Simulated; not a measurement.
ZnGeAs2 as one 8-atom ordering (Pmn2_1) on the wurtzite lattice was put through the program (plane waves). It starts from a guessed cell.

Starting structure:
```xyz
8
Lattice="3.8677 0.0000 0.0000 0.0000 6.6991 0.0000 0.0000 0.0000 6.3160" Properties=species:S:1:pos:R:3 pbc="T T T"
Zn    0.0000    0.5583    0.0000
Ge    1.9339    3.9078    0.0000
Zn    1.9339    6.1409    3.1580
Ge    0.0000    2.7913    3.1580
As    0.0000    0.5583    3.9475
As    1.9339    3.9078    3.9475
As    1.9339    6.1409    0.7895
As    0.0000    2.7913    0.7895
```

Output, abridged:
```
Functional definition: PBEsol
Crystal: 8 atoms, lattice volume = 163.652 Å³
Basis set: ecut = 420 eV, 3227 PW (Γ)
Bands: 68, of which v1, the nominal top of the filled ones, is band 56 counted from 1 (55 counted from 0)
Symmetry: 4 space group operations
Space group: Pmn21 (ITA 31)
k-points: 36 of 96 (time reversal used)
preconditioner: auto → LDOS  [metal: Δε(μ)=0.035 eV  σ=0.030 eV  ℏωp=20.9 eV  β→1.0]
relax step 1: F+E_penalty+E_count = -34320.78820798 eV  max|allowed force component| = 9.952e-1 eV/Å  Δτ_max = 0.0000 Å  P = +8.137 GPa  Ω = 163.652 Å³
relax step 2: F+E_penalty+E_count = -34321.32787721 eV  max|allowed force component| = 2.575e-1 eV/Å  Δτ_max = 0.0782 Å  P = +1.656 GPa  Ω = 176.001 Å³
relax step 3: F+E_penalty+E_count = -34321.37187267 eV  max|allowed force component| = 1.062e-1 eV/Å  Δτ_max = 0.0447 Å  P = +0.135 GPa  Ω = 179.890 Å³
relax step 4: F+E_penalty+E_count = -34321.37556280 eV  max|allowed force component| = 4.747e-2 eV/Å  Δτ_max = 0.0177 Å  P = -0.071 GPa  Ω = 180.495 Å³
relax step 5: F+E_penalty+E_count = -34321.37614074 eV  max|allowed force component| = 9.313e-3 eV/Å  Δτ_max = 0.0085 Å  P = -0.020 GPa  Ω = 180.389 Å³
relax step 6: F+E_penalty+E_count = -34321.38141887 eV  max|allowed force component| = 8.883e-3 eV/Å  Δτ_max = 0.0000 Å  P = +0.001 GPa  Ω = 180.389 Å³  (SCF on a basis re-selected at this cell)
Free energy (F): -34321.381419 eV
Internal energy: -34321.378786 eV  (E = F + TS)
E sigma→0 (E₀):  -34321.380103 eV
Entropy (-TS):   -0.002633 eV (-0.329 meV/atom)
Fermi energy:    8.358876 eV
--- Forces (eV/Å), atoms counted from 1 ---
  atom   1  Zn      0.00000    -0.00620    -0.00118
  atom   2  Ge      0.00000    -0.00888    -0.00119
  atom   3  Zn      0.00000      0.00620    -0.00118
  atom   4  Ge      0.00000      0.00888    -0.00119
  atom   5  As      0.00000    -0.00088      0.00083
  atom   6  As      0.00000    -0.00395      0.00155
  atom   7  As      0.00000      0.00088      0.00083
  atom   8  As      0.00000      0.00395      0.00155
--- Stress (GPa, compression-positive) ---
       -0.022743       0.000000       0.000000
        0.000000       0.026026       0.000000
        0.000000       0.000000      -0.001301
  P = ⅓ Tr σ = 0.0007 GPa (0.007 kbar)
--- Relaxed structure (5 steps of the walk, 5 accepted, 1 SCFs on fresh bases) ---
  F+E_penalty+E_count = -34321.38141887 eV   max|allowed force component| = 8.883e-3 eV/Å
  cell:  # Å, volume = 180.3893 Å³
    - [4.010043, 0.000000, 0.000000]
    - [0.000000, 6.881074, 0.000000]
    - [0.000000, 0.000000, 6.537406]
  atoms:
    - { symbol: Zn, position: [0.000000, 0.067227, -0.011823] }
    - { symbol: Ge, position: [0.500000, 0.591823, 0.013046] }
    - { symbol: Zn, position: [0.500000, 0.932773, 0.488177] }
    - { symbol: Ge, position: [0.000000, 0.408177, 0.513046] }
    - { symbol: As, position: [0.000000, 0.077594, 0.621521] }
    - { symbol: As, position: [0.500000, 0.596537, 0.627256] }
    - { symbol: As, position: [0.500000, 0.922406, 0.121521] }
    - { symbol: As, position: [0.000000, 0.403463, 0.127256] }
```

**Question.** Reconstruct the input.

**Answer.**
```yaml
crystal:
  # lattice and atoms as above
kpoints:
  mp_grid: { grid: [6, 4, 4] }
hamiltonian:
  xc: pbesol
scf:
  occupations: { method: fermi_dirac, width: 0.03 }
relax:
  f_tol: 0.01
  cell: {}
  max_steps: 120
```
The relax steps with a changing cell volume need the relax block with cell. Keys that only write grids to files are left aside. Keys that aren't typed take their defaults; thresholds and the kind of smearing can't be read off these lines.

Command: `dft run input.yaml --threads 4 --pin off --max-ram 4608MiB --backend cpu --events-out ev --progress --plain --runs-dir out`. Wall time 64 s on 4 threads of Arm Neoverse V2, on a shared host, load about 0.4 per core; peak host memory 0.78 GiB.

These are computed values for a spin-unpolarised cell that may be hypothetical; none is a measurement.

Where bands overlap, v1 and c1 are numbered by the electron count and aren't everywhere filled or empty.
